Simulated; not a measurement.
Level of theory: DFT PBE, scalar-relativistic, plane waves, PAW. All cells share a 420 eV cutoff and Γ-centred k meshes spaced at most about 0.3 Å⁻¹ (2π included). No spin polarisation.

Temperature and zero-point effects are left out.

Compare these two cells of Be3Te2S, each relaxed at this level.

A.

```yaml
crystal:
  lattice:
    - [5.71788, -3.28995, 0.00000]
    - [5.71788, 3.28995, 0.00000]
    - [0.00000, 0.00000, 6.26890]
  atoms:
    - { symbol: Be, position: [0.86362, 0.13638, 0.34577] }
    - { symbol: Be, position: [0.13638, 0.86362, 0.84577] }
    - { symbol: Be, position: [0.16396, 0.53685, 0.38948] }
    - { symbol: Be, position: [0.83603, 0.46315, 0.88948] }
    - { symbol: Be, position: [0.53685, 0.16396, 0.88948] }
    - { symbol: Be, position: [0.46315, 0.83603, 0.38948] }
    - { symbol: Te, position: [0.16795, 0.50679, 0.00104] }
    - { symbol: Te, position: [0.83205, 0.49321, 0.50104] }
    - { symbol: Te, position: [0.50679, 0.16795, 0.50104] }
    - { symbol: Te, position: [0.49321, 0.83205, 0.00104] }
    - { symbol: S, position: [0.84543, 0.15457, 0.99819] }
    - { symbol: S, position: [0.15457, 0.84543, 0.49819] }
```

B.

```yaml
crystal:
  lattice:
    - [-1.91447, 5.73553, 2.69288]
    - [1.91447, -5.73553, 2.69288]
    - [1.91447, 5.73553, -2.69288]
  atoms:
    - { symbol: Be, position: [0.62226, 0.77197, 0.85030] }
    - { symbol: Be, position: [0.92167, 0.77197, 0.14970] }
    - { symbol: Be, position: [0.20838, 0.70839, 0.50000] }
    - { symbol: Te, position: [0.66297, 0.99891, 0.66406] }
    - { symbol: Te, position: [0.33485, 0.99891, 0.33594] }
    - { symbol: S, position: [0.99986, 0.99986, 0.00000] }
```

Question: Which would you expect to be lower, and how large is the difference?

Answer: A is lower, by 9 meV/atom. A has Te and S ordered on wurtzite sites, space group Cmc2_1 (No. 36), 19.7 Å³/atom and a gap of 2.56 eV on its mesh; B has Te and S ordered on zinc blende sites, space group Imm2 (No. 44), 19.7 Å³/atom and a gap of 1.72 eV. Counting S or Te atoms around Be (for each partner element, those within 1.25 times its shortest distance or 1.15 times the sum of covalent radii, where it is the nearest in units of that sum or under 1.3), A and B both have Be 4. Both come from invented guesses.

These runs have no spin–orbit coupling, which can matter for Te. Kohn–Sham gaps at this level usually fall short of measured ones. The missing spin–orbit coupling can work the other way here. Cells relaxed within their symmetry can be saddle points.
